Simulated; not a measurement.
Al3GaN4, ordered on the zincblende lattice with 8 atoms a cell, 8 atoms and 42 valence electrons in a cell of about 85 Å³, was run 8 times in a PAW code, each time on 4 threads of Arm Neoverse V1, with other jobs on the host. The times are single readings and vary with the host's load.

| run | k mesh | irreducible k | cutoff (eV) | plane waves | bands | SCF iterations | wall time | peak host memory (GiB) |
| --- | --- | --- | --- | --- | --- | --- | --- | --- |
| relaxation, PBE | 8×8×4 | 45 | 420 | 1717 | 29 | 70 | ? | ? |
| relaxation, r2SCAN | 8×8×4 | 45 | 500 | 2173 | 29 | 27 | 24 s | 0.56 |
| bands, PBE | 8×8×4 | 45 | 420 | 1685 | 27 | 6 | 5.5 s | 0.41 |
| single point, r2SCAN | 8×8×4 | 45 | 500 | 2173 | 27 | 8 | 7.8 s | 0.54 |
| single point, HSE06 | 6×6×2 | 20 | 420 | 1685 | 27 | 14 | ? | ? |
| single point, PBE+SOC | 8×8×4 | 45 | 420 | 1685 | 54 | 10 | ? | ? |
| field response, r2SCAN | 6×6×4 | 56 | 500 | 2173 | 29 | 14 | 60 s | 1.4 |
| single point, PBE0 | 6×6×2 | 20 | 420 | 1685 | 27 | 14 | ? | ? |

Q: What time and memory did the runs marked ? need?

A:
```
                  run  wall time  peak host memory (GiB)
single point, PBE+SOC       24 s                    0.93
  single point, HSE06       56 s                     1.7
      relaxation, PBE       24 s                    0.42
   single point, PBE0       55 s                     1.7
```

Only the levels marked +SOC include spin-orbit coupling.
